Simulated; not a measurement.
The cell is NaI built on the CsCl prototype; cell and atoms were relaxed with r2SCAN. Space group Pm-3m (No. 221), cubic; a = 4.041 Å in the conventional setting, 32.98 Å³ an atom. Na has 8 I at 3.50 Å; I has 8 Na at 3.50 Å.

```
Na I
1.0
     4.04054    0.00000    0.00000
     0.00000    4.04054    0.00000
     0.00000    0.00000    4.04054
Na I
1 1
Direct
  0.00000 0.00000 0.00000
  0.50000 0.50000 0.50000
```

4 runs of the program on this cell differ in the functional (and in the settings that go with it). Levels are in eV from each run's valence top; v1 is the last filled band, c1 the first empty one.

Run A, mean stress 0.0 GPa (compression positive):
```
point     v2     v1    c1    c2
    Γ  -0.73  -0.73  4.36  7.56
    X  -0.36  -0.36  6.69  8.68
    M  -2.88   0.00  4.70  9.21
    R  -2.34  -2.34  6.05  6.05
```

Run B, mean stress +0.1 GPa (compression positive):
```
point     v2     v1    c1    c2
    Γ  -0.72  -0.72  4.03  7.34
    X  -0.36  -0.36  6.41  8.30
    M  -2.86   0.00  4.48  8.90
    R  -2.32  -2.32  5.88  5.88
```

Run C, mean stress 0.0 GPa (compression positive):
```
point     v2     v1    c1    c2
    Γ  -0.67  -0.67  3.06  6.16
    X  -0.34  -0.34  5.33  7.15
    M  -2.65   0.00  3.36  7.74
    R  -2.15  -2.15  4.67  4.67
```

Run D, mean stress +2.5 GPa (compression positive):
```
point     v2     v1     c1     c2
    Γ  -0.89  -0.89   9.19  12.33
    X  -0.45  -0.45  11.60  13.91
    M  -3.50   0.00   9.34  14.26
    R  -2.85  -2.85  10.77  10.77
```

Question: Match the runs to r2SCAN, DDH-PBE0, r2SCAN0, Hartree-Fock.

Answer: A is r2SCAN0, B is DDH-PBE0, C is r2SCAN, D is Hartree-Fock. In order of the gap: r2SCAN 3.06, DDH-PBE0 4.03, r2SCAN0 4.36, Hartree-Fock 9.19 eV.

These are computed values for a spin-unpolarised cell that may be hypothetical; none is a measurement.

No spin-orbit coupling is included; it can move band edges with weight on the heavy atoms by tenths of an eV.

The program warns that its thresholds are loose for a hybrid's stress.

The meshes of the hybrids are coarse, so their gaps aren't converged to the digits shown.

Run times: 8 timed runs behind this (inputs of 2 atoms) took 6.9 to 90 s of wall time each (median 31 s), on 2 threads (processor not recorded). For example: PBE band structure, 6.9 s; r2SCAN single point, 12 s; PBE relaxation, 20 s; r2SCAN relaxation, 22 s; r2SCAN0 single point, 82 s. Launch command: `dft run input.yaml --threads 2 --pin off --max-ram 2211MiB --backend cpu --events-out ev --progress --plain --runs-dir out`. Each time covers all that its run computed. The program was a development build.
